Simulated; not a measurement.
**W started on a Sn site in chalcopyrite ZnSnP2, 64 atoms, charge +2**

Level of theory: DFT, PBEsol, PAW, plane waves.

Command:

```sh
dft run in.yaml --threads 8 --pin off --max-ram 118750MiB --runs-dir r --events-out ev --progress --plain --backend cuda --devices 0, --max-vram 170GiB
```

The input less its lattice and atoms:

```yaml
crystal:
  symmetry: { detect: false }
kpoints:
  mp_grid: { grid: [1, 1, 1], shift: [0.25, 0.25, 0.25] }
hamiltonian:
  xc: pbesol
total_charge: 2
scf:
  occupations: { method: fermi_dirac, width: 0.01 }
relax:
  f_tol: 0.03
  max_steps: 80
  escape_saddle: false
  adjacent_minimum: "off"
output:
  forces: true
  eigenvalues: true
  populations: true
  charged_corrections: { epsilon: 10 }
```

Start:

```xyz
64
Lattice="11.2438 -0.0002 -0.0001 -0.0002 11.2438 -0.0001 -0.0001 -0.0001 11.2810" Properties=species:S:1:pos:R:3 pbc="T T T"
Zn    0.0006    0.0071   11.2798
Zn   11.2340    5.6264   11.2667
Zn    5.6178   11.2338    0.0137
Zn    5.6292    5.6077   11.2487
Zn   11.2277    2.8099    2.8142
Zn    0.0014    8.4337    2.8146
Zn    5.6421    2.7894    2.7739
Zn    5.6198    8.4351    2.8362
Zn    2.8070   11.2359    8.4472
Zn    2.8146    5.6157    8.4387
Zn    8.4031    0.0162    8.4845
Zn    8.3956    5.6092    8.4740
Zn    2.7894    2.8473    5.6293
Zn    2.7807    8.4434    5.6299
Zn    8.4167    2.8130    5.6568
Zn    8.4655    8.4292    5.6941
Sn   11.2228   11.2311    5.6497
Sn    0.0104    5.5885    5.6255
Sn    5.6403   11.1928    5.6499
Sn    2.8333    0.0032    2.8117
Sn    2.8363    5.6553    2.8400
Sn    8.4338    0.0505    2.8291
Sn    8.4349    5.6303    2.8641
Sn    2.7722    2.8097    0.0333
Sn    2.7805    8.4175    0.0090
Sn    8.4182    2.8160    0.0184
Sn    8.4345    8.4578   11.2635
Sn   11.2284    2.7776    8.4423
Sn   11.2400    8.4125    8.4870
Sn    5.6504    2.8296    8.4866
Sn    5.6577    8.4564    8.4305
W     5.6266    5.6176    5.6697
P     1.2698    1.4133    1.4315
P     1.2570    7.0271    1.4057
P     6.9157    1.3935    1.3764
P     6.8885    6.9988    1.3922
P     1.5426    1.3826    7.0792
P     1.5420    7.0042    7.0474
P     7.1908    1.4115    7.0487
P     7.1814    7.0563    7.0721
P     4.3823    4.2161    1.4208
P     4.3191    9.8418    1.3855
P    10.0386    4.2447    1.3923
P     9.9846    9.8412    1.4239
P     4.2010    1.5365    4.2762
P     4.2151    7.1930    4.1923
P     9.8230    1.5740    4.1992
P     9.8444    7.1781    4.2303
P     1.3908    4.0693    4.2092
P     1.3726    9.7162    4.2189
P     7.0518    4.0973    4.2497
P     7.0371    9.6618    4.2454
P     4.2464    1.3030    9.8480
P     4.1919    6.8938    9.8684
P     9.8299    1.2634    9.9069
P     9.8420    6.8988    9.8726
P     4.0613    4.1974    7.0644
P     4.0775    9.8314    7.0214
P     9.7068    4.2217    7.0450
P     9.6982    9.8170    7.0464
P     1.3802    4.3524    9.8534
P     1.4018    9.9752    9.8870
P     7.0518    4.3439    9.9104
P     7.0215    9.9922    9.8477
```

Steps:

```json
{"step": "start", "energy less the first (eV)": "0.000", "largest force component (eV/Å)": "1.928"}
{"step": "1", "energy less the first (eV)": "-1.623", "largest force component (eV/Å)": "0.832"}
{"step": "2", "energy less the first (eV)": "-1.849", "largest force component (eV/Å)": "0.276"}
{"step": "3", "energy less the first (eV)": "-1.875", "largest force component (eV/Å)": "0.080"}
{"step": "4", "energy less the first (eV)": "-1.878", "largest force component (eV/Å)": "0.034"}
{"step": "5", "energy less the first (eV)": "-1.879", "largest force component (eV/Å)": "0.017"}
```

A structure on the way, about -1.62 eV from the start:

```xyz
64
Lattice="11.2438 -0.0002 -0.0001 -0.0002 11.2438 -0.0001 -0.0001 -0.0001 11.2810" Properties=species:S:1:pos:R:3 pbc="T T T"
Zn   11.2422    0.0026   11.2792
Zn   11.2340    5.6206   11.2689
Zn    5.6097   11.2373    0.0123
Zn    5.6205    5.6147   11.2565
Zn   11.2298    2.8089    2.8105
Zn   11.2405    8.4327    2.8140
Zn    5.6266    2.8023    2.7971
Zn    5.6277    8.4204    2.8438
Zn    2.8091   11.2358    8.4510
Zn    2.8257    5.6200    8.4318
Zn    8.4096    0.0172    8.4803
Zn    8.3998    5.6064    8.4572
Zn    2.8083    2.8485    5.6294
Zn    2.7962    8.4311    5.6338
Zn    8.4025    2.8210    5.6567
Zn    8.4515    8.4166    5.6778
Sn   11.2317    0.0056    5.6390
Sn    0.0075    5.6120    5.6337
Sn    5.6378   11.2247    5.6478
Sn    2.8249    0.0150    2.8298
Sn    2.8370    5.6249    2.8342
Sn    8.4418    0.0085    2.8360
Sn    8.4433    5.6450    2.8406
Sn    2.7964    2.8203    0.0242
Sn    2.7942    8.4254   11.2774
Sn    8.4550    2.8250    0.0191
Sn    8.4380    8.4532    0.0172
Sn   11.2273    2.7926    8.4634
Sn    0.0167    8.4258    8.4739
Sn    5.6571    2.8227    8.4708
Sn    5.6064    8.4410    8.4555
W     5.6182    5.6308    5.6502
P     1.2653    1.4000    1.4220
P     1.2589    7.0187    1.4098
P     6.9008    1.3940    1.3955
P     6.8809    7.0043    1.3934
P     1.5457    1.3969    7.0665
P     1.5438    7.0107    7.0423
P     7.1723    1.4082    7.0464
P     7.0799    6.9405    6.9606
P     4.3679    4.2203    1.4150
P     4.3407    9.8322    1.4058
P    10.0014    4.2443    1.4094
P     9.9783    9.8497    1.4239
P     4.2220    1.5351    4.2653
P     4.3138    7.1045    4.3056
P     9.8286    1.5750    4.2264
P     9.8521    7.1695    4.2434
P     1.3958    4.0704    4.2082
P     1.3897    9.7015    4.2135
P     6.9512    4.1776    4.3325
P     7.0388    9.6776    4.2356
P     4.2180    1.2899    9.8598
P     4.2076    6.8913    9.8558
P     9.8312    1.2625    9.8903
P     9.8216    6.8920    9.8618
P     4.1601    4.2956    6.9718
P     4.0759    9.8259    7.0288
P     9.6998    4.2153    7.0398
P     9.6881    9.8183    7.0538
P     1.3992    4.3533    9.8539
P     1.4049    9.9789    9.8811
P     7.0418    4.3587    9.8949
P     7.0240    9.9816    9.8559
```

End:

```xyz
64
Lattice="11.2438 -0.0002 -0.0001 -0.0002 11.2438 -0.0001 -0.0001 -0.0001 11.2810" Properties=species:S:1:pos:R:3 pbc="T T T"
Zn   11.2353   11.2427   11.2746
Zn    0.0019    5.6327   11.2745
Zn    5.6126    0.0099    0.0046
Zn    5.6105    5.6165   11.2784
Zn   11.2401    2.8005    2.7979
Zn    0.0064    8.4411    2.8070
Zn    5.6089    2.7938    2.8220
Zn    5.6475    8.4399    2.8240
Zn    2.8024   11.2437    8.4710
Zn    2.7887    5.6416    8.4580
Zn    8.4386   11.2429    8.4727
Zn    8.4600    5.5829    8.4530
Zn    2.7952    2.8267    5.6312
Zn    2.8063    8.4471    5.6509
Zn    8.4225    2.7835    5.6575
Zn    8.4703    8.4431    5.6097
Sn    0.0094    0.0119    5.6446
Sn    0.0160    5.6205    5.6383
Sn    5.6200    0.0094    5.6542
Sn    2.8146    0.0168    2.8325
Sn    2.8232    5.6024    2.8363
Sn    8.4409   11.2433    2.8384
Sn    8.4379    5.6562    2.8299
Sn    2.8111    2.8121    0.0175
Sn    2.8234    8.4456    0.0142
Sn    8.4485    2.8288    0.0078
Sn    8.4356    8.4368    0.0282
Sn   11.2393    2.8190    8.4728
Sn    0.0217    8.4466    8.4720
Sn    5.6563    2.8193    8.4782
Sn    5.5799    8.4355    8.4733
W     5.5838    5.5768    5.6099
P     1.2626    1.3885    1.3984
P     1.2823    7.0233    1.4144
P     6.9059    1.4070    1.4117
P     6.8664    7.0116    1.4059
P     1.5523    1.4234    7.0680
P     1.5448    7.0317    7.0406
P     7.1622    1.4007    7.0606
P     6.9744    6.8729    6.8684
P     4.3636    4.2160    1.4152
P     4.3617    9.8412    1.4362
P     9.9736    4.2375    1.4240
P     9.9777    9.8489    1.4190
P     4.2212    1.5483    4.2520
P     4.3236    7.0697    4.3418
P     9.8358    1.5582    4.2322
P     9.8617    7.1633    4.2380
P     1.3866    4.0670    4.2161
P     1.4075    9.6923    4.2181
P     6.9474    4.1937    4.3273
P     7.0160    9.7014    4.2476
P     4.2048    1.2781    9.8548
P     4.2007    6.8737    9.8709
P     9.8294    1.2719    9.8700
P     9.8091    6.9029    9.8404
P     4.1906    4.3140    6.9778
P     4.0695    9.8388    7.0398
P     9.7027    4.2066    7.0183
P     9.6956    9.8290    7.0556
P     1.4155    4.3558    9.8712
P     1.4151    9.9792    9.8901
P     7.0354    4.3782    9.8798
P     7.0310    9.9530    9.8610
```

The calculation finished and met its thresholds.

Time: 5.6 s of wall time on one NVIDIA GB200 with 8 processor threads, on a host shared with other runs; peak host memory 2.1 GiB.

(1) How much energy did the relaxation gain, and which atom moved most?

The one k point has no symmetry partners, which can distort the end along one axis.

## Answers

(1) 1.88 eV in 5 steps, from a start with small random displacements; atom 40 (P) moved 0.34 Å, the median atom 0.04 Å (drift of the whole cell removed).
